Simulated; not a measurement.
All numbers below come from an electronic-structure code, DFT PBE, scalar-relativistic, plane waves, PAW. All cells share a 420 eV cutoff and Γ-centred k meshes spaced at most about 0.3 Å⁻¹ (about 0.25 or finer for metals, 2π included). No spin polarisation.

All energies are static (0 K, no zero-point motion).

Two forms of Be₂Zn₃Te₃ were relaxed alike.

A.

```xyz
8
Lattice="4.0792 0.0000 0.0000 0.0000 4.0792 0.0000 0.0000 0.0000 12.1122" Properties=species:S:1:pos:R:3 pbc="T T T"
Be    2.0396    0.0000   10.7188
Be    0.0000    2.0396    1.3934
Zn    0.0000    2.0396    7.6004
Zn    0.0000    0.0000    6.0561
Zn    2.0396    0.0000    4.5118
Te    2.0396    2.0396    9.3503
Te    0.0000    0.0000    0.0000
Te    2.0396    2.0396    2.7619
```

B.

```xyz
8
Lattice="4.0805 0.0000 0.0000 -2.0403 3.5339 0.0000 0.0000 0.0000 12.7591" Properties=species:S:1:pos:R:3 pbc="T T T"
Be    0.0000    2.3559    5.4137
Be    0.0000    0.0000    2.1796
Zn    2.0403    1.1780    8.8925
Zn    0.0000    2.3559   11.0057
Zn    0.0000    0.0000    9.6702
Te    0.0000    2.3559    2.9450
Te    0.0000    0.0000   12.4562
Te    2.0403    1.1780    6.1926
```

Question: Which form is favoured at zero pressure, and by what margin per atom?

Answer: B is lower, by 71 meV/atom. A has space group P-4m2 (No. 115), 25.2 Å³/atom and no gap on its mesh; B has space group P3m1 (No. 156), 23.0 Å³/atom and no gap. Counting Te atoms around Be and Zn (those within 1.25 times the shortest such distance or 1.15 times the sum of covalent radii; the shortest distance is added where it is long for a bond; a slash parts the counts of unlike sites), A has Be 4, Zn 2/8 from 4.4 Å and B has Be 4, Zn 1/3. The denser one is the lower, and pressure would at first widen the difference. Both come from invented guesses.

These runs have no spin–orbit coupling, which can matter for Te. Cells relaxed within their symmetry can be saddle points.
